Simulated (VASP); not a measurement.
# Cu2S in VASP: relaxing the cell with several functionals

Cell and atoms of Cu2S in the antifluorite structure are relaxed with PBE, PBEsol and LDA. This is a trial cell built on a prototype, not taken from a measured structure, and it needn't be the compound's ground state.

Program: VASP 6.6.1. PAW datasets, plane waves, zero pressure. Computed, not measured; no magnetism was allowed, and the structure may never have been made.

### Step 1. Starting point

It is cubic, Fm-3m (No. 225); conventional cell a = 5.545 Å, 14.21 Å³ an atom. S has 8 Cu at 2.40 Å; Cu has 4 S at 2.40 Å.

As a file:

```cif
data_structure
_symmetry_space_group_name_H-M 'P 1'
_symmetry_Int_Tables_number 1
_cell_length_a 3.9211
_cell_length_b 3.9211
_cell_length_c 3.9211
_cell_angle_alpha 60.000
_cell_angle_beta 60.000
_cell_angle_gamma 60.000
_cell_volume 42.63
loop_
_atom_site_label
_atom_site_type_symbol
_atom_site_fract_x
_atom_site_fract_y
_atom_site_fract_z
_atom_site_occupancy
S1 S 0.00000 0.00000 0.00000 1
Cu1 Cu 0.25000 0.25000 0.25000 1
Cu2 Cu 0.75000 0.75000 0.75000 1
```

### Step 2. Relaxing with PBE

INCAR reads:

```
ENCUT = 600.000000
SIGMA = 0.020000
EDIFF = 1.00e-07
EDIFFG = -5.00e-03
GGA = PE
PREC = Accurate
IBRION = 2
ISIF = 3
ISMEAR = -1
NBANDS = 21
NELM = 120
NSW = 40
LASPH = .TRUE.
LCHARG = .FALSE.
LWAVE = .FALSE.
LREAL = .FALSE.
```

KPOINTS reads:

```
KPOINTS created by Atomic Simulation Environment
0
Gamma
8 8 8
0 0 0
```

POSCAR reads:

```
S  Cu
 1.0000000000000000
     0.0000000000000000    2.7726115071000001    2.7726115071000001
     2.7726115071000001    0.0000000000000000    2.7726115071000001
     2.7726115071000001    2.7726115071000001    0.0000000000000000
 S   Cu
   1   2
Cartesian
  0.0000000000000000  0.0000000000000000  0.0000000000000000
  1.3863057535500001  1.3863057535500001  1.3863057535500001
  4.1589172606500000  4.1589172606500000  4.1589172606500000
```

Potentials: the recommended PBE PAW datasets, 28 valence electrons in the neutral cell.

Launch:

```bash
$ mpirun -np 1 vasp_std
```

Standard output, without the iteration lines:

```text
POSCAR found type information on POSCAR S Cu
 POSCAR found :  2 types and       3 ions
 LDA part: xc-table for (Slater+PW92), standard interpolation
 POSCAR, INCAR and KPOINTS ok, starting setup
 FFT: planning ... GRIDC
 FFT: planning ... GRID_SOFT
 FFT: planning ... GRID
 WAVECAR not read
 entering main loop
 curvature:   0.00 expect dE= 0.000E+00 dE for cont linesearch  0.000E+00
 search vector abs. value=  0.137E-01
 bond charge predicted
 trial-energy change:   -0.004783  1 .order   -0.004927   -0.013709    0.003856
 bond charge predicted
 curvature:  -0.39 expect dE=-0.346E-06 dE for cont linesearch -0.346E-06
 trial: gam=-0.00799 g(F)=  0.339E-45 g(S)=  0.889E-06 ort = 0.110E-03 (trialstep = 0.954E+00)
 search vector abs. value=  0.158E-09
 reached required accuracy - stopping structural energy minimisation
```

OSZICAR:

```text
N       E                     dE             d eps       ncg     rms          rms(c)
DAV:   1     0.197599703264E+03    0.19760E+03   -0.14069E+04  1226   0.219E+03
DAV:   2     0.387301584472E+01   -0.19373E+03   -0.18478E+03  1223   0.347E+02
DAV:   3    -0.124741148156E+02   -0.16347E+02   -0.15575E+02  1536   0.117E+02
DAV:   4    -0.130360965812E+02   -0.56198E+00   -0.55973E+00  1614   0.203E+01
DAV:   5    -0.130509279459E+02   -0.14831E-01   -0.14826E-01  1607   0.295E+00    0.134E+01
DAV:   6    -0.126474025290E+02    0.40353E+00   -0.15364E+01  1426   0.953E+01    0.790E+00
DAV:   7    -0.117441463879E+02    0.90326E+00   -0.40641E+00  1493   0.547E+01    0.333E+00
DAV:   8    -0.117450065197E+02   -0.86013E-03   -0.17024E-01  1941   0.684E+00    0.137E+00
DAV:   9    -0.117334315162E+02    0.11575E-01   -0.42112E-02  1609   0.511E+00    0.101E-01
DAV:  10    -0.117336919786E+02   -0.26046E-03   -0.24328E-03  1942   0.810E-01    0.110E-01
DAV:  11    -0.117336858283E+02    0.61502E-05   -0.28891E-04  1819   0.362E-01    0.157E-02
DAV:  12    -0.117336872481E+02   -0.14198E-05   -0.23706E-05  1755   0.104E-01    0.728E-03
DAV:  13    -0.117336876131E+02   -0.36498E-06   -0.17563E-06  1936   0.289E-02    0.241E-03
DAV:  14    -0.117336874088E+02    0.20436E-06   -0.53467E-07  1638   0.195E-02    0.356E-03
DAV:  15    -0.117336874793E+02   -0.70510E-07   -0.51138E-08   924   0.646E-03
   1 F= -.11733687E+02 E0= -.11733611E+02  d E =-.117337E+02
       N       E                     dE             d eps       ncg     rms          rms(c)
DAV:   1    -0.120543994743E+02   -0.32071E+00   -0.47894E+00  1398   0.476E+01    0.456E+00
DAV:   2    -0.118406800640E+02    0.21372E+00   -0.23261E+00  1388   0.401E+01    0.168E+00
DAV:   3    -0.117493997699E+02    0.91280E-01   -0.43017E-01  1398   0.172E+01    0.830E-01
DAV:   4    -0.117398051196E+02    0.95947E-02   -0.21280E-02  1919   0.232E+00    0.318E-01
DAV:   5    -0.117388382303E+02    0.96689E-03   -0.23551E-03  1895   0.584E-01    0.150E-01
DAV:   6    -0.117384748793E+02    0.36335E-03   -0.12705E-03  1844   0.461E-01    0.534E-02
DAV:   7    -0.117384741186E+02    0.76068E-06   -0.55570E-05  1730   0.959E-02    0.516E-02
DAV:   8    -0.117384748020E+02   -0.68335E-06   -0.21548E-05  1717   0.118E-01    0.108E-02
DAV:   9    -0.117384706265E+02    0.41755E-05   -0.58580E-06  1956   0.585E-02    0.460E-03
DAV:  10    -0.117384707859E+02   -0.15938E-06   -0.13454E-06  1406   0.667E-03    0.890E-04
DAV:  11    -0.117384708146E+02   -0.28719E-07   -0.14815E-08   794   0.238E-03
   2 F= -.11738471E+02 E0= -.11738393E+02  d E =-.478334E-02
       N       E                     dE             d eps       ncg     rms          rms(c)
DAV:   1    -0.117560620289E+02   -0.17591E-01   -0.24536E-01  1413   0.105E+01    0.111E+00
DAV:   2    -0.117462006713E+02    0.98614E-02   -0.14863E-01  1393   0.964E+00    0.463E-01
DAV:   3    -0.117393684507E+02    0.68322E-02   -0.28219E-02  1398   0.458E+00    0.168E-01
DAV:   4    -0.117389893257E+02    0.37913E-03   -0.97614E-04  1647   0.258E-01    0.819E-02
DAV:   5    -0.117389348329E+02    0.54493E-04   -0.17689E-04  2020   0.356E-01    0.205E-02
DAV:   6    -0.117389144861E+02    0.20347E-04   -0.49390E-05  1922   0.123E-01    0.963E-03
DAV:   7    -0.117389133130E+02    0.11731E-05   -0.38230E-06  1783   0.142E-02    0.931E-03
DAV:   8    -0.117389120409E+02    0.12721E-05   -0.76139E-07  1958   0.116E-02    0.305E-03
DAV:   9    -0.117389116097E+02    0.43119E-06   -0.10777E-06  1973   0.223E-02    0.125E-03
DAV:  10    -0.117389116433E+02   -0.33671E-07   -0.13061E-07   816   0.316E-03
   3 F= -.11738912E+02 E0= -.11738834E+02  d E =-.522416E-02
```

Parts of OUTCAR:

```text
k-points           NKPTS =     29   k-points in BZ     NKDIM =     29   number of bands    NBANDS=     21

   NELECT =      28.0000    total number of electrons

   dimension x,y,z NGX =    32 NGY =   32 NGZ =   32
   dimension x,y,z NGXF=    64 NGYF=   64 NGZF=   64

  energy-cutoff  :      600.00
  volume of cell :       43.48
      direct lattice vectors                 reciprocal lattice vectors
    -0.000000000  2.790956965  2.790956965    -0.179150021  0.179150021  0.179150021
     2.790956965 -0.000000000  2.790956965     0.179150021 -0.179150021  0.179150021
     2.790956965  2.790956965 -0.000000000     0.179150021  0.179150021 -0.179150021

 k-points in reciprocal lattice and weights: KPOINTS created by Atomic Simulation Env
   0.00000000  0.00000000  0.00000000       0.002
   0.12500000  0.00000000  0.00000000       0.016
   0.25000000  0.00000000  0.00000000       0.016
   0.37500000  0.00000000  0.00000000       0.016
   0.50000000  0.00000000  0.00000000       0.008
   0.12500000  0.12500000  0.00000000       0.012
   0.25000000  0.12500000  0.00000000       0.047
   0.37500000  0.12500000  0.00000000       0.047
[... 21 more k-points ...]

 E-fermi :   7.1898

 k-point     1 :       0.0000    0.0000    0.0000
  band No.  band energies     occupation
      1      -8.1300      2.00000
      2       1.5506      2.00000
      3       1.5506      2.00000
      4       1.5506      2.00000
      5       3.5008      2.00000
      6       3.5008      2.00000
      7       4.9220      2.00000
      8       4.9220      2.00000
      9       4.9220      2.00000
     10       5.3733      2.00000
     11       5.3733      2.00000
     12       6.2534      2.00000
     13       7.1757      1.33830
     14       7.1757      1.33829
     15       7.1757      1.33829
     16      10.5594      0.00000
     17      10.5594      0.00000
     18      10.5594      0.00000
     19      15.8857      0.00000
     20      17.0875      0.00000
     21      17.0875      0.00000

 k-point     2 :       0.1250    0.0000    0.0000
  band No.  band energies     occupation
      1      -8.0217      2.00000
      2       1.2393      2.00000
      3       1.5813      2.00000
      4       1.5813      2.00000
      5       3.5531      2.00000
      6       3.5531      2.00000
      7       4.8359      2.00000
      8       4.8688      2.00000
      9       4.8688      2.00000
     10       5.2663      2.00000
     11       5.2663      2.00000
     12       6.0476      2.00000
     13       7.0374      1.99902
     14       7.0374      1.99902
     15       7.3811      0.00014
     16      10.4586      0.00000
     17      10.9391      0.00000
     18      10.9391      0.00000
     19      16.0019      0.00000
     20      16.0019      0.00000
     21      16.5538      0.00000

 k-point     3 :       0.2500    0.0000    0.0000
  band No.  band energies     occupation
      1      -7.7390      2.00000
      2       0.5470      2.00000
      3       1.6574      2.00000
      4       1.6574      2.00000
      5       3.7097      2.00000
      6       3.7097      2.00000
      7       4.6265      2.00000
      8       4.7106      2.00000
      9       4.7106      2.00000
     10       5.0051      2.00000
     11       5.0051      2.00000
     12       5.4656      2.00000
     13       6.8225      2.00000
     14       6.8225      2.00000
     15       7.6567      0.00000
     16      11.0153      0.00000
     17      11.5884      0.00000
     18      11.5884      0.00000
     19      15.5304      0.00000
     20      15.5304      0.00000
     21      16.1301      0.00000

[... the tables of k-points 4 to 29 left out ...]

  Total        0.0042933      0.0042933      0.0042933     -0.0000000     -0.0000000      0.0000000
  in kB        0.1582005      0.1582005      0.1582005     -0.0000000     -0.0000000      0.0000000
  external PRESSURE =       0.1582005 kB  Pullay stress =       0.0000000 kB

 POSITION                                       TOTAL-FORCE (eV/Angst)
 -----------------------------------------------------------------------------------
      0.00000      0.00000      0.00000        -0.000000     -0.000000     -0.000000
      1.39548      1.39548      1.39548        -0.000000      0.000000     -0.000000
      4.18644      4.18644      4.18644         0.000000      0.000000      0.000000
 -----------------------------------------------------------------------------------
    total drift:                               -0.000000     -0.000000      0.000000

  FREE ENERGIE OF THE ION-ELECTRON SYSTEM (eV)
  ---------------------------------------------------
  free  energy   TOTEN  =       -11.7389116433 eV

  energy  without entropy=      -11.7387569685  energy(sigma->0) =      -11.73883431
```

CONTCAR

```
S  Cu
   1.00000000000000
    -0.0000000000000000    2.7909569649435868    2.7909569649435868
     2.7909569649435868   -0.0000000000000000    2.7909569649435868
     2.7909569649435868    2.7909569649435868   -0.0000000000000000
  S               Cu
     1     2
Direct
     0.0000000000000000    0.0000000000000000    0.0000000000000000
     0.2500000000000000    0.2500000000000000    0.2500000000000000
     0.7500000000000000    0.7500000000000000    0.7500000000000000

  0.00000000E+00  0.00000000E+00  0.00000000E+00
  0.00000000E+00  0.00000000E+00  0.00000000E+00
  0.00000000E+00  0.00000000E+00  0.00000000E+00
```

It took 63 s on 1 MPI rank of Intel Xeon Platinum 8488C, shared host; peak memory 0.19 GiB.

The path of the relaxation:

```csv
step,energy change (meV/atom),largest force (eV/Å),pressure (GPa),volume (Å³/atom)
1,0.0,0.0000,2.00,14.209
2,-1.6,0.0000,-0.55,14.578
3,-1.7,0.0000,0.02,14.493
```

```
                       before   after   change
                a (Å)   5.545   5.582  +0.66 %
     volume (Å³/atom)  14.209  14.493  +2.00 %
shortest distance (Å)   2.401   2.417  +0.66 %
          space group   Fm-3m   Fm-3m     same
```

[end of part 1 of 2]
